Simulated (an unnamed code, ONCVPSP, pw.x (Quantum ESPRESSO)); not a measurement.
From atom to crystal: ONCV potential for bismuth (Bi)

* Element: Bi
* Generator: ONCVPSP 4.0.1.1 (patched build)
* Type: optimised norm-conserving Vanderbilt (ONCV)
* Functional: PBE
* Relativity: scalar-relativistic
* Frozen core: [Xe] 4f14
* Valence charge: 15
* Reference configuration: 5d10 6s2 6p3
* Partial waves: 6s: rc 1.70 bohr, ncon 4, nbas 7, qcut 3.5 1/bohr, 1 projector; 6p: rc 2.45 bohr, ncon 4, nbas 8, qcut 3.6 1/bohr, 2 projectors, debl 1.2 Ha; 5d: rc 1.65 bohr, ncon 4, nbas 9, qcut 11.3 1/bohr, 2 projectors, debl 2.2 Ha; f scattering state at 0.42 Ha: rc 2.25 bohr, ncon 4, nbas 7, qcut 4.8 1/bohr, 2 projectors, debl 3.9 Ha
* Local potential: polynomial inside 1.50 bohr (lpopt 3, dvloc0 6 Ha)
* Core correction: none

Crystal test: fcc Bi in pw.x 7.5, no spin, 11³ k-points, Fermi–Dirac smearing 0.01 Ry, cutoffs 100/400 Ry. The reference is all-electron LAPW (unnamed code) with the same functional, mesh and smearing; V0 and B0 come from Birch–Murnaghan fits to the pressures at five volumes. Errors are pseudo minus all-electron; Δ is the rms difference of the E(V) curves that follow from these fits, minima aligned, over ±6 % about the mean V0. Mesh and smearing are coarse, so the numbers serve the comparison and aren't converged zero-temperature values; the lattice is a test structure that the element need not adopt.

| V (Å³/atom) | P all-electron (GPa) | P pseudo (GPa) |
| --- | --- | --- |
| 30.257 | 2.99 | 2.76 |
| 31.053 | 1.43 | 1.21 |
| 31.849 | 0.07 | -0.13 |
| 32.645 | -1.11 | -1.31 |
| 33.441 | -2.14 | -2.32 |

All-electron: a0 = 5.034 Å (V0 = 31.89 Å³/atom), B0 = 50.3 GPa.

Pseudopotential: mean pressure error (GPa): -0.21; a0 (Å): 5.027; a0 error (%): -0.14; B0 error (%): +0.9; Δ (meV/atom): 1.4.

Question: At the middle volume, how do free energy and pressure move when the wave cutoff is lowered (ecutrho kept at four times it)?

Answer:

```
cutoff (Ry)  shift of F (meV/atom)  shift of P (GPa)
         45                +2902.5            -69.23
         60                 +261.3             -8.29
         80                  +12.7             -0.55
```

The run at the middle volume (56 k-points, 9 iterations) took about 1.8 min on one core of a shared host (Neoverse-N1, 64 threads, 124 GiB, load 57).
